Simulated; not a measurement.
This is a single-point calculation with the program on rocksalt BN; the level of theory is Hartree-Fock. Cell and atoms come from a relaxation with r2SCAN.

```yaml
crystal:
  lattice:
    - [0.0, 1.7458259068, 1.7458259068]
    - [1.7458259068, 0.0, 1.7458259068]
    - [1.7458259068, 1.7458259068, 0.0]
  atoms:
    - { symbol: B, position: [0.0, 0.0, 0.0] }
    - { symbol: "N", position: [0.5, 0.5, 0.5] }
kpoints:
  mp_grid: { grid: [8, 8, 8] }
  band_path:
    path:
      - [0.0, 0.0, 0.0]
      - [0.5, 0.0, 0.5]
      - [0.625, 0.25, 0.625]
      - [0.375, 0.375, 0.75]
      - [0.5, 0.5, 0.5]
      - [0.5, 0.25, 0.75]
      - [0.0, 0.166667, -0.167969]
      - [0.0, 0.5, 0.5]
    npoints: 1
hamiltonian:
  xc: hf
scf:
  occupations: { method: fixed }
  n_extra_bands: 4
output:
  forces: true
  stress: true
  eigenvalues: true
```

The output follows, shortened, with numbered blanks.
```
scf.n_extra_bands = 4 over 4 filled bands (N_el = 8.0): the run solves 8 bands
Pseudopotential: B, paw, valence charge 3, recommended cutoff 420 eV (normal)
Pseudopotential: N, paw, valence charge 5, recommended cutoff 420 eV (normal)
Functional definition: HF
Crystal: 2 atoms, lattice volume = 10.642 Å³
Basis set: ecut = 420 eV, 181 PW (Γ)
Symmetry: 48 space group operations
Space group: Fm-3m (ITA 225)
k-points: 29 of 512
[warm-up without exact exchange]
SCF 1 stopped early in 4 iterations: F = -526.573762 eV  dr2 = 4.54e-6
[exact exchange on]
SCF 2 stopped early in 6 iterations: F = -527.146936 eV  dr2 = 2.09e-4
hybrid outer 1: dexx = +2.711e-1 eV, tail = 1.34e-3 eV
SCF 3 converged in 4 iterations: F = -527.146131 eV  dr2 = 8.90e-9
hybrid outer 2: dexx = +5.751e-5 eV, tail = 3.00e-6 eV, Δε = 2.57e-2 eV
SCF 4 converged in 4 iterations: F = -527.146136 eV  dr2 = 6.65e-10
hybrid outer 3: dexx = +3.735e-7 eV, tail = 1.51e-8 eV, Δε = 6.81e-4 eV, ΔF = 1.84e-30 eV/Å
hybrid SCF converged: 3 outer / 14 inner (+4 warm-up)
Free energy (F): -527.146136 eV
[1]
--- Per-component energies (eV) ---
  E_band       = -0.686349
  E_kinetic    = 184.528787
  E_local      = -124.586208
  E_nonlocal   = 51.716199
  E_hartree    = 37.955877
  E_xc         = 0.000000
  E_vxc        = 0.000000
  E_exx        = -90.599281
  E_paw        = -197.192608
  E_vpaw       = -7.058158
  E_ewald      = -388.848369
  E_core_change = -0.120625
--- Stress (GPa, compression-positive) ---
      -10.124251       0.000000       0.000000
        0.000000     -10.124251       0.000000
        0.000000       0.000000     -10.124251
  P = ⅓ Tr σ = -10.1243 GPa (-101.243 kbar)
--- Band table (eV; the first three rows and the last of 29) ---
[2]
```

The rows of the band table are 0: (0, 0, 0) = Γ, 1: (0, 0, 1/8), 2: (0, 0, 1/4), 28: (1/4, -1/2, -1/4) = W.

**Question.** What stood in the gaps? They hold the Fermi energy and the band table.

**Answer.**
```
[1]
Fermi energy:    11.612969 eV
[2]
  k-point 0: bands = [-18.8587, 10.3863, 10.3863, 10.3863, 31.5091, 35.5376, 35.5376, 35.5376]
  k-point 1: bands = [-18.2898, 8.0037, 10.3993, 10.3993, 31.8599, 33.4529, 33.4529, 35.1666]
  k-point 2: bands = [-16.6247, 2.8848, 10.5134, 10.5134, 29.8716, 29.8716, 30.5459, 36.3352]
  k-point 28: bands = [-8.6103, -0.7658, -0.7658, 2.6765, 28.4111, 29.7423, 37.9551, 37.9551]
```
Only the leading digits can be foreseen; the rest is this run's record.

With Hartree-Fock the valence top lies at K–Γ (0.55 of the way from K) and the conduction bottom at X, 8.98 eV higher; the smallest vertical gap, at L, is 15.08 eV. Edges are sought over the mesh and the listed points. At this geometry Hartree-Fock finds -10.1 GPa, compression counted positive: its own equilibrium volume is smaller. The stress of a hybrid is loosely converged here.

Command: `dft run input.yaml --threads 2 --pin off --max-ram 2211MiB --backend cpu --events-out ev --progress --plain --runs-dir out`. Wall time 20 s on 2 threads of Arm Neoverse V1, on a shared host, load about 0.5 per core; peak host memory 0.65 GiB.

No spin polarisation. The prototype was imposed, so other structures may be more stable.

The meshes of the hybrids are coarse, so their gaps aren't converged to the digits shown.
